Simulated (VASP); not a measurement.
Write the native input for VASP 6.6.1 that does the following.

```
Task                   : relaxation of cell and atoms
Functional             : PBE
Potentials or basis    : VASP PAW PBE potentials, release 64 (Cd, O)
Cutoff                 : 520 eV
k mesh                 : 4 × 4 × 4
Occupations            : gaussian, width 0.1 eV
Spin                   : no spin polarisation
Target pressure        : 18 GPa
Further INCAR settings : ALGO = Normal; EDIFF = 1e-07; IBRION = 2; EDIFFG = -0.002; NSW = 80; ISIF = 3
Target pressure        : 18 GPa
```

The structure of CdO lies in POSCAR:

```
CdO                                     
1.0
    2.7447095591      0.0000000000      0.0000000000
   -0.0000000000      2.7447095591      0.0000000000
   -0.0000000000      0.0000000000      2.7447095591
  Cd              O             
     1     1
Direct
     0.0000000000000000    0.0000000000000000    0.0000000000000000
     0.5000000000000000    0.5000000000000000    0.5000000000000000
```

The cell was built by a generator and needn't be a form met in nature.

These files were run (other wordings do the same):

INCAR

```
SYSTEM = CdO
PREC = Accurate
ENCUT = 520
EDIFF = 1E-7
ISMEAR = 0
SIGMA = 0.1
LREAL = .False.
LASPH = .True.
NELM = 80
ALGO = Normal
ISIF = 3
LWAVE = .False.
LCHARG = .False.
GGA = PE
IBRION = 2
NSW = 80
EDIFFG = -0.002
PSTRESS = 180.0
```

KPOINTS

```
Automatic mesh
0
Gamma
  4 4 4
  0 0 0
```

Potentials or basis: VASP PAW PBE potentials, release 64 (Cd, O).

Run with:

```bash
$ cat potpaw_PBE.64/Cd/POTCAR potpaw_PBE.64/O/POTCAR > POTCAR
$ mpirun -np 1 vasp_std > vasp.out
```

It gave:

- Relaxed volume: 11.43 Å³/atom
- Relaxed cell: a = 2.838 Å, b = 2.838 Å, c = 2.838 Å, α = 90.00°, β = 90.00°, γ = 90.00°
- Space group after relaxing (to 0.05 Å): Pm-3m (No. 221)
- Energy change on relaxing (the enthalpy is what falls): -207.0 meV/atom
- Ionic steps: 18
- Pressure after relaxing: 18.0 GPa
- Band gap on the k mesh: none (metal or under the smearing width)

Caveat: the k mesh is coarse (spacing up to 0.57 Å⁻¹), so the values aren't converged; the cell is relaxed towards a set pressure, so the enthalpy falls and the energy may rise.

It took 24 s on 1 thread of AMD EPYC 7R13 Processor (Zen 3), with other jobs on the host, peak memory 0.1 GiB.
